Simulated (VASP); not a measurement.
VASP 6.6.1 run: BaO

INCAR

```
ISMEAR = 0
METAGGA = M06L
ISIF = 2
LCHARG = .FALSE.
ENCUT = 520
NELM = 95
EDIFF = 1E-7
PREC = Medium
LASPH = .TRUE.
NSW = 0
LWAVE = .FALSE.
NBANDS = 15
IBRION = -1
ALGO = Normal
LREAL = .FALSE.
SIGMA = 0.1
```

KPOINTS

```
KPOINTS created by Atomic Simulation Environment
0
Gamma
8 8 8
0 0 0
```

POSCAR

```
Ba O
 1.0000000000000000
     0.0000000000000000    2.8273815351999998    2.8273815351999998
     2.8273815351999998    0.0000000000000000    2.8273815351999998
     2.8273815351999998    2.8273815351999998    0.0000000000000000
 Ba  O
   1   1
Cartesian
  0.0000000000000000  0.0000000000000000  0.0000000000000000
  2.8273815351999998  2.8273815351999998  2.8273815351999998
```

The recommended PBE PAW datasets give the neutral cell 16 valence electrons.

Command

```
mpirun -np 1 vasp_std
```

Q: How does this run end, and what does it give?

A: It didn't converge.

OSZICAR

```
N       E                     dE             d eps       ncg     rms          rms(c)
DAV:   1    -0.120245826678E+14   -0.12025E+14   -0.98701E+13  1302   0.744E+11
DAV:   2    -0.168121199941E+14   -0.47875E+13   -0.43219E+13  1122   0.404E+12
DAV:   3    -0.172467413409E+14   -0.43462E+12   -0.40925E+12  1572   0.123E+12
DAV:   4    -0.172565895732E+14   -0.98482E+10   -0.10035E+11  1368   0.172E+11
DAV:   5    -0.172559204525E+14    0.66912E+09   -0.38070E+09  1556   0.361E+10    0.709E+01
DAV:   6    -0.220055651011E+05    0.17256E+14   -0.24144E+05  1740   0.524E+03    0.621E+01
DAV:   7    -0.368623211668E+05   -0.14857E+05   -0.43701E+05  1670   0.127E+04    0.432E+01
DAV:   8     0.549030604657E+03    0.37411E+05   -0.55153E+04  1390   0.106E+03    0.101E+02
DAV:   9    -0.174841093613E+02   -0.56651E+03   -0.67576E+03  1539   0.563E+02    0.320E+01
DAV:  10    -0.536800035690E+04   -0.53505E+04   -0.50835E+04  1740   0.178E+02    0.165E+02
...
DAV:  87     0.814859111558E+01    0.29049E+02   -0.13359E+02  1508   0.278E+02    0.547E+01
DAV:  88    -0.259114885266E+09   -0.25911E+09   -0.23792E+09  1262   0.124E+07    0.666E+02
DAV:  89    -0.445064279475E+05    0.25907E+09   -0.43691E+05  1474   0.124E+04    0.535E+02
DAV:  90    -0.294296635787E+04    0.41563E+05   -0.57032E+04  1712   0.316E+03    0.599E+02
DAV:  91    -0.963718534514E+04   -0.66942E+04   -0.31898E+04   963   0.383E+03    0.648E+02
DAV:  92    -0.531863807468E+05   -0.43549E+05   -0.22112E+05  1740   0.546E+03    0.639E+02
DAV:  93    -0.250291253557E+06   -0.19710E+06   -0.39355E+05   919   0.284E+04    0.670E+02
DAV:  94    -0.382804094174E+08   -0.38030E+08   -0.32104E+08  1580   0.144E+07    0.755E+01
DAV:  95    -0.507468111216E+03    0.38280E+08   -0.56898E+04  1073   0.144E+03
   1 F= -.50746811E+03 E0= -.50746635E+03  d E =-.352880E-02
```

Standard output (part)

```
POSCAR found type information on POSCAR BaO
 POSCAR found :  2 types and       2 ions
 LDA part: xc-table for (None), standard interpolation
 POSCAR, INCAR and KPOINTS ok, starting setup
 WAVECAR not read
 entering main loop
 the old and the new charge density differ
    0.709E+01
 the old and the new charge density differ
    0.621E+01
 the old and the new charge density differ
    0.170E+02
 the old and the new charge density differ
    0.653E+02
|     The electronic self-consistency was not achieved in the given           |
|     number of steps (NELM). The forces and other quantities evaluated       |
|     might not be reliable so examine the results carefully. If you find     |
|     spurious results, we suggest increasing NELM, if you were close to      |
|     convergence or switching to a different ALGO or adjusting the           |
|     density mixing parameters otherwise.                                    |
```

Timing: the VASP run behind this (2 atoms in its input) lasted 2.8 min of wall time on one MPI rank of Intel Xeon Platinum 8488C. The host was shared with other jobs.
